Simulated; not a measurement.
# In₂O₃: Quadrupolar parameters

The cell is an entry of the Crystallography Open Database (COD), its atoms then relaxed with PBE in this cell.

```cif
data_In2O3
_symmetry_space_group_name_H-M 'R-3c:H'
_symmetry_Int_Tables_number 167
_cell_length_a 5.4870
_cell_length_b 5.4870
_cell_length_c 14.5100
_cell_angle_alpha 90.000
_cell_angle_beta 90.000
_cell_angle_gamma 120.000
loop_
_atom_site_label
_atom_site_type_symbol
_atom_site_symmetry_multiplicity
_atom_site_Wyckoff_symbol
_atom_site_fract_x
_atom_site_fract_y
_atom_site_fract_z
In In 12 c 0.0000 0.0000 0.8579
O O 18 e 0.9626 0.3333 0.0833
```

One atom of each set is listed; the run and its k-mesh use a cell of 10 atoms with edges of 5.78, 5.78, 5.78 Å.

Method: Kohn–Sham DFT, r2SCAN, plane waves and PAW, scalar-relativistic, 500 eV cutoff, Γ-centred 7×7×7 k-points, Fermi–Dirac smearing 0.02 eV.

V_zz is the principal component of the electric field gradient with the largest magnitude, η = (V_xx − V_yy)/V_zz and C_Q = eQV_zz/h.

¹¹⁵In: I = 9/2, Q = 772.0 mb; ¹⁷O: I = 5/2, Q = -25.58 mb. Quadrupole moments are those of Pyykkö's year-2017 table.

```csv
site,atoms,first shell,V_zz (10²¹ V/m²),η,C_Q (MHz)
In,4,6 O at 2.12–2.26 Å,4.91,0.00,91.7
O,6,4 In at 2.12–2.26 Å,-4.17,0.57,2.58
```

An axis of threefold or higher order runs through In, so V_zz lies along it and η is zero.

Without spin–orbit coupling (the program notes it for In) the gradients can shift by some per cent, and by up to a factor of two, as the program warns.

Hardware: 4 threads of Arm Neoverse V2 (aarch64; 8 cores open to the job, memory cap 8.0 GiB, no GPU), a shared host with a load of 0.5 a core. Wall time 11 s, CPU time 41 s, peak memory 1 GiB.
